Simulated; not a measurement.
An input:

```yaml
crystal:
  lattice:
    - [-3.5640169096, 3.5646565537, 1.4616345108]
    - [3.5646565537, -3.5640169096, 1.4616345108]
    - [1.849695661, 1.849695661, -1.4604630016]
  atoms:
    - { symbol: Ta, position: [0.9999515128, 4.84872e-05, 1.0] }
    - { symbol: Ta, position: [0.7500484872, 0.2499515128, 0.5] }
hamiltonian:
  xc: blyp
  pseudopotentials:
    kind: paw
    paw:
      Ta: "pseudopotentials/Ta.paw"
basis:
  ecutwfc: 420
  fft_grid_basis: typed
kpoints:
  mp_grid: { grid: [21, 21, 20], shift: [0, 0, 0] }
magnetization:
  spin_polarized: false
scf:
  occupations: { method: fermi_dirac, width: 0.1 }
output:
  write_density: true
  write_potential: true
  elf: true
  volumetric_format: npy
```

Output

```
Engine: dft, aarch64-unknown-linux-gnu
Pseudopotentials: kind: paw
Pseudopotential: Ta, paw, valence charge 13, recommended cutoff 420 eV (normal) 
Functional definition: BLYP
  parameter beta = 0.0042
  parameter a = 0.04918
  parameter b = 0.132
  parameter c = 0.2533
  parameter d = 0.349
  exchange = b88_x(beta = beta)
  correlation = lyp_c(a = a, b = b, c = c, d = d)
Crystal: 2 atoms, lattice volume = 38.553 Å³
Basis set: ecut = 420 eV, 749 PW (Γ), exchange–correlation on 72×72×48 points (8 copies of the dense FFT grid, shifted against one another)
Bands: 17, of which v1, the nominal top of the filled ones, is band 13 counted from 1 (12 counted from 0)
Symmetry: 4 space group operations
Space group: C2/c (ITA 15), of the structure as read, at distance tolerance 3.4e-5 Å
k-points: 2321 of 8820
Non-local potential: Ta, projectors of the file, l = 0: 3, l = 1: 2, l = 2: 2, l = 3: 1
PAW form: soft (Blöchl's): semilocal exchange-correlation on the pseudo side does not see the compensation charge
PAW frozen core: Ta, regenerated for the run's functional, and the local potential with it (the file was generated under x = pbe(κ = 0.804, μ = 0.2195149727645171), c = pbe(β = 0.06672455060314922))
PAW one-centre angular grid: Ta, 590 points (default); XC on 64 Gauss nodes
Initial density: superposition of atomic densities (neutral atoms: chi_scale 0, normalization atom), corrected by the library's trained network
Initial wavefunctions: pseudopotential atomic-orbital guess
Functional: x = b88, c = lyp
SCF iter   1: F=—  HF=-19912.043938 eV  |F-HF|=—  |Δ(HF+E_count)|=         —  Δρ=1.00e-2  dr2=3.81e-2  ethr=1.77e-3  ⟨swp⟩=5.2  Hψ=177003  notcnv=0
SCF iter   2: F=—  HF=-19912.038597 eV  |F-HF|=—  |Δ(HF+E_count)|=   5.34e-3  Δρ=6.31e-3  dr2=1.60e-2  ethr=1.47e-4  ⟨swp⟩=1.0  Hψ=58025  notcnv=0
SCF iter   3: F=—  HF=-19912.035453 eV  |F-HF|=—  |Δ(HF+E_count)|=   3.14e-3  Δρ=7.26e-4  dr2=1.57e-4  ethr=6.15e-5  ⟨swp⟩=2.2  Hψ=54090  notcnv=0
SCF iter   4: F=—  HF=-19912.035457 eV  |F-HF|=—  |Δ(HF+E_count)|=   3.32e-6  Δρ=1.77e-4  dr2=5.46e-6  ethr=6.06e-7  ⟨swp⟩=2.6  Hψ=64356  notcnv=0
SCF iter   5: F=—  HF=-19912.035458 eV  |F-HF|=—  |Δ(HF+E_count)|=   1.38e-6  Δρ=4.45e-5  dr2=4.79e-7  ethr=2.10e-8  ⟨swp⟩=2.0  Hψ=51395  notcnv=0
SCF iter   6: F=-19912.035459 eV  HF=-19912.035459 eV  |F-HF|=4.60e-9  |Δ(HF+E_count)|=   3.59e-7  Δρ=5.86e-6  dr2=7.36e-9  ethr=3.85e-10  ⟨swp⟩=3.5  Hψ=117823  notcnv=0
SCF 1 converged in 6 iterations: F = -19912.035459 eV  dr2 = 7.36e-9
SCF converged after 6 iterations
Free energy (F): -19912.035459 eV
Harris-Foulkes:  -19912.035459 eV  (|F-HF|=4.60e-9)
Internal energy: -19911.960620 eV  (E = F + TS)
E sigma→0 (E₀):  -19911.998039 eV
Entropy (-TS):   -0.074838 eV (-37.419 meV/atom)
Fermi energy:    17.979742 eV
--- Per-component energies (eV) ---
  E_band       = -231.544245
  E_kinetic    = 729.615753
  E_local      = -1184.387266  (includes V_loc(G=0)·N_el)
  E_nonlocal   = 28.459249
  E_hartree    = 408.455592
  E_xc         = -428.750822
  E_vxc        = -398.059360  (∫ρ·V_xc dr)
  E_paw        = -16847.688145  (= ΣΔE_a)
  E_vpaw       = -224.085379  (= ΣTr[D̂ρ^β])
  E_aug_tail   = 0.000356  (compensation charges beyond the density's cutoff)
  E_ewald      = -2618.134720
  E_core_change = 0.469382  (= ΣΔE_core)
  E_smearing   = -0.074838  (= −TS)
  E_closure    = 0.000000  (closes the sum)
  Σ components = -19912.035459   (vs F -19912.035459, Δ=0.00e0)
--- Band table (eV; the first three rows and the last of 2321) ---
  k-point 0: bands = ["-49.5328", "-49.4553", "-16.5580", "-15.7031", "-15.6019", "-15.5893", "-15.5840", "-15.5490", "10.2597", "13.5999", "17.5114", "18.1918", "18.6346", "19.2496", "19.2654", "19.4267", "19.9140"]
  k-point 1: bands = ["-49.5310", "-49.4545", "-16.5501", "-15.7214", "-15.6181", "-15.5878", "-15.5805", "-15.5697", "10.3466", "13.6952", "17.5073", "18.0935", "18.5127", "19.3271", "19.3396", "19.3896", "19.8061"]
  k-point 2: bands = ["-49.5257", "-49.4520", "-16.5271", "-15.7740", "-15.6458", "-15.6294", "-15.5985", "-15.5746", "10.6024", "13.9729", "17.4689", "17.8288", "18.1974", "19.3352", "19.5063", "19.5572", "19.5673"]
  k-point 2320: bands = ["-49.4388", "-49.4388", "-16.5227", "-16.5227", "-15.8290", "-15.8290", "-15.7483", "-15.7483", "13.7953", "13.7953", "15.9928", "15.9928", "19.6932", "19.6932", "20.7680", "20.7680", "23.9279"]
```

Cost: the run behind this (2 atoms in its input) took 44 s of wall time on 2 threads (processor not recorded). The program was a development build.
